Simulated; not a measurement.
KAgO: reading a single point

```yaml
crystal:
  lattice:
    - [0.00000, 0.00000, 5.61893]
    - [4.89231, -4.89231, 2.80946]
    - [4.89231, 4.89231, -2.80946]
  atoms:
    - { symbol: O, position: [0.24200, 0.78360, 0.78360] }
    - { symbol: O, position: [0.97440, 0.78360, 0.21640] }
    - { symbol: O, position: [0.24200, 0.21640, 0.21640] }
    - { symbol: O, position: [0.54160, 0.21640, 0.78360] }
    - { symbol: Ag, position: [0.10480, 0.50000, 0.20960] }
    - { symbol: Ag, position: [0.39520, 0.20960, 0.50000] }
    - { symbol: Ag, position: [0.39520, 0.50000, 0.79040] }
    - { symbol: Ag, position: [0.10480, 0.79040, 0.50000] }
    - { symbol: K, position: [0.75540, 0.18510, 0.18510] }
    - { symbol: K, position: [0.05950, 0.18510, 0.81490] }
    - { symbol: K, position: [0.75540, 0.81490, 0.81490] }
    - { symbol: K, position: [0.42970, 0.81490, 0.18510] }
```

The numbers come from plane-wave PAW DFT: r2SCAN, no spin polarisation, 500 eV, 5×5×5 Γ-centred k points, fermi-dirac occupations (width 0.1 eV). Nothing was relaxed.

(1) What is the formation energy?

(2) What is the band gap?

(3) Is the cell too large or too small?

(4) Which atom feels the largest force, and which way?

(5) Which orbitals make up the band edges?

Origin: a known structure type with other elements, at an estimated volume, so it need not be a known compound. Caveats: atoms or cell far from equilibrium.

## Answers

(1) -0.84 eV an atom against the elements' usual phases (free molecules for gases, crystals otherwise, with no correction for O₂ or N₂), so it is bound against them; other compounds may still compete. Relaxing would lower it.

(2) The gap is 1.79 eV, indirect (the least direct gap found is 1.91 eV).

(3) The pressure is 3.1 GPa (compression positive), so with the atoms held at these fractions the cell would first expand; the forces are large, so a full relaxation may end otherwise. The principal stresses -1.7, 5.4, 5.4 GPa differ, so its shape would change too.

(4) The largest is on O1 (and as large on other atoms): 2.04 eV/Å, components (2.04, 0.00, 0.01). It makes 134° with the line to a nearest neighbour, Ag8 at 1.96 Å.

(5) Within 0.7 eV of the edges, the states project mainly on O p (48 %), Ag d (34 %) and Ag s (15 %) below the gap and on K s (56 %) and O p (13 %) above it.

The run behind this (12 atoms in its input) took 2.3 min on one thread (processor not recorded). Command: `dft run input.yaml --threads 1 --pin off --max-ram 2560MiB --backend cpu --events-out ev --progress --plain --runs-dir out`. The program was a development build.
